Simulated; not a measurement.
## Energy ranking of VMo3S8 structures

Method: DFT PBE, scalar-relativistic, plane waves, PAW. Settings: cutoff 420 eV, Γ-centred meshes spaced at most about 0.3 Å⁻¹, and about 0.25 Å⁻¹ or finer for metals (2π included), Gaussian smearing. Spin is collinear in cells that carry moments; the others ran without spin or lost their moments.

The zero of energy is the elements' standard structures at the same level; no fitted shifts are applied.

Temperature and zero-point effects are left out. Only the structures computed here compete, so a lower one can exist. For metals, differences of a few meV/atom aren't resolved. No dispersion correction is applied, so the spacing and binding between layers, chains or molecules are poorly described (P-6m2 at 21.0 Å³/atom, P-6m2 at 21.2 Å³/atom, R-3m, P-3m1), and this can change margins and order among such cells. In R-3m an odd number of electrons in the primitive cell allows no gap without spin; a larger cell or a magnetic state could open one. No Hubbard U is applied to the 3d shell of V. The reference form of S is held partly by dispersion forces, which this level lacks. The magnetic state reached may not be the lowest.

Invented guesses were relaxed alike, and ends that match in structure, energy and magnetic state were merged. ΔE counts from the first row. Coordination counts S atoms around Mo and V (those within 1.25 times the shortest such distance or 1.15 times the sum of covalent radii, 1.27 where that leaves under three). The ends were matched against large subsets of the Crystallography Open Database and the Materials Project, so a missing match doesn't prove that a structure is unreported.

```tsv
#	reached from	type and space group	atoms	Å³/atom	coordination	ΔE (meV/atom)	gap on mesh (eV)	moments	in databases	checks
1	V and Mo ordered on 2H molybdenite sites	P-6m2 (No. 187)	12	21.0	V 6, Mo 6	0	0.00	parallel, 0.8 μB	no match	-
2	V/Mo ordered on a cell of MoS2	P-6m2 (No. 187)	12	21.2	V 6, Mo 6	0	0.00	parallel, 0.8 μB	no match	no imaginary mode at Γ (other wave vectors untested)
3	V/Mo ordered on a cell of VS2	R-3m (No. 166)	12	22.0	V 6, Mo 6	202	0.00	none	no match	imaginary modes at Γ (to 193i cm⁻¹)
4	V and Mo ordered on cadmium iodide sites	P-3m1 (No. 164)	12	20.0	V 6, Mo 6	214	0.00	none	no match	no imaginary mode at Γ (other wave vectors untested)
```

The first two are tied within the noise. The first: Space group P-6m2 (No. 187), hexagonal, a = 3.184 Å, c = 28.762 Å. V has 6 S at 2.36 Å; Mo on a site of symmetry -6m2 has 6 S at 2.41 Å; Mo on a site of symmetry 3m has 6 S at 2.41 Å; around S on its first site lie 3 Mo at 2.41 Å; S on its second site has 3 Mo at 2.41 Å; 2 more sites not described. Its energy over the elements is −0.89 eV/atom. It lies below the elements, which doesn't yet make it stable against other compounds or structures. An observed structure of this formula, if there is one, may be missing.

Space group P-6m2 (No. 187). a = 3.184 Å, b = 3.184 Å, c = 28.762 Å, α = 90.00°, β = 90.00°, γ = 120.00°
```json
{"atom": "V", "site": "1b", "symmetry": "-6m2", "x": "0.0000", "y": "0.0000", "z": "0.5000"}
{"atom": "Mo", "site": "1a", "symmetry": "-6m2", "x": "0.0000", "y": "0.0000", "z": "0.0000"}
{"atom": "Mo", "site": "2h", "symmetry": "3m.", "x": "0.3333", "y": "0.6667", "z": "0.2550"}
{"atom": "S", "site": "2g", "symmetry": "3m.", "x": "0.0000", "y": "0.0000", "z": "0.2007"}
{"atom": "S", "site": "2g", "symmetry": "3m.", "x": "0.0000", "y": "0.0000", "z": "0.6907"}
{"atom": "S", "site": "2h", "symmetry": "3m.", "x": "0.3333", "y": "0.6667", "z": "0.9457"}
{"atom": "S", "site": "2h", "symmetry": "3m.", "x": "0.3333", "y": "0.6667", "z": "0.4483"}
```

The second: Space group P-6m2 (No. 187), hexagonal, a = 3.185 Å, c = 28.926 Å. V is surrounded by 6 S at 2.36 Å; Mo on a site of symmetry -6m2 has 6 S at 2.41 Å; Mo on a site of symmetry 3m is surrounded by 6 S at 2.41 Å; around S on its first site lie 3 V at 2.36 Å; 3 more sites not described. Counting S atoms around Mo and V, the first and the second both have V 6, Mo 6. Shaken at random and relaxed again, row 1 came back. Shaken at random and relaxed again, row 4 came back. Cells without such a test can be saddle points. Some candidate types were left out of the draw beforehand, so a known form may be missing.
